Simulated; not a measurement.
A trial cell of TaSeS, before relaxation:

```
CELL_PARAMETERS angstrom
3.43333 0.00000 0.00000
-1.71666 2.97335 0.00000
0.00000 0.00000 12.54026
ATOMIC_POSITIONS crystal
Ta 0.00000 0.00000 0.73830
Ta 0.00000 0.00000 0.26170
Se 0.66667 0.33333 0.87440
Se 0.33333 0.66667 0.12560
S 0.33333 0.66667 0.61842
S 0.66667 0.33333 0.38158
```

Computed with an electronic-structure code, DFT PBE+D3(BJ), scalar-relativistic, plane waves, PAW. Cutoff 420 eV, Gaussian smearing, Γ-centred meshes. Cell and atoms relax on a converged mesh. In metals the finer mesh still leaves noise of several meV/atom or more. The steps can't lower the symmetry of their start. No spin polarisation in the relaxation; trial moments died out in a coarse test.

A guess keeps its type if space group and coordination stay and the shape of the cell changes little (axis ratios within about 15 %, angles within 6°); the volume may change.

Problem. Does it keep its structure type, or change into something else?

Solution. It keeps its type. The symmetry stays P-3m1 (No. 164). The volume per atom shrinks by 7.2 %, from 21.3 to 19.8 Å³. The shortest distance goes from 2.49 Å (Ta–S) to 2.47 Å (Ta–S). The ratio c/a of the conventional cell changes by a factor of 0.97. Counting neighbours within 15 % of an atom's shortest distance, the start has S 3, Se 3, Ta 6 and the end S 3, Se 3, Ta 6.

The last run used a 12×12×4 mesh (in the run's order of axes) for its 6-atom cell and Gaussian smearing of 0.10 eV. These runs have no spin–orbit coupling, which can matter for Ta. A structure relaxed within its symmetry needn't be a true minimum.

Wall times with 6 atoms in the input, where recorded: PBE+D3(BJ) single point (3 runs), 2.2 to 9.2 s each; PBE+D3(BJ) cell relaxation (2 runs), 18 to 81 s each. They ran on one thread of Intel Xeon 6975P-C (Granite Rapids). Launch command: `dft run input.yaml --threads 1 --pin off --max-ram 2560MiB --backend cpu --events-out ev --progress --plain --runs-dir out`. This isn't a like-for-like benchmark. The hosts were shared, and the program was a development build.
